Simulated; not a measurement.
LaYN2, ordered on the rocksalt lattice with 4 atoms a cell, 4 atoms and 32 valence electrons in a cell of about 67 Å³, was run 6 times in a plane-wave code, each time on 2 threads of Arm Neoverse V1, with other jobs on the host.

| run | k mesh | irreducible k | cutoff (eV) | plane waves | bands | SCF iterations | wall time | peak host memory (GiB) |
| --- | --- | --- | --- | --- | --- | --- | --- | --- |
| relaxation, PBE | 6×6×4 | 30 | 420 | 1297 | 20 | 45 | 11 s | 0.4 |
| relaxation, r2SCAN | 6×6×4 | 30 | 500 | 1715 | 20 | 29 | 15 s | 0.52 |
| bands, PBE | 8×8×6 | 60 | 420 | 1297 | 21 | 6 | 4.3 s | 0.39 |
| single point, r2SCAN | 8×8×6 | 60 | 500 | 1715 | 21 | 9 | ? | ? |
| single point, HSE06 | 6×6×4 | 30 | 420 | 1297 | 21 | 19 | ? | ? |
| single point, PBE+SOC | 8×8×6 | 60 | 420 | 1297 | 42 | 10 | ? | ? |

(1) What time and memory did the runs marked ? need?

Results:

(1)

| run | wall time | peak host memory (GiB) |
| --- | --- | --- |
| single point, r2SCAN | 9.6 s | 0.54 |
| single point, PBE+SOC | 29 s | 0.7 |
| single point, HSE06 | 2.3 min | 1.6 |

Only the levels marked +SOC include spin-orbit coupling.
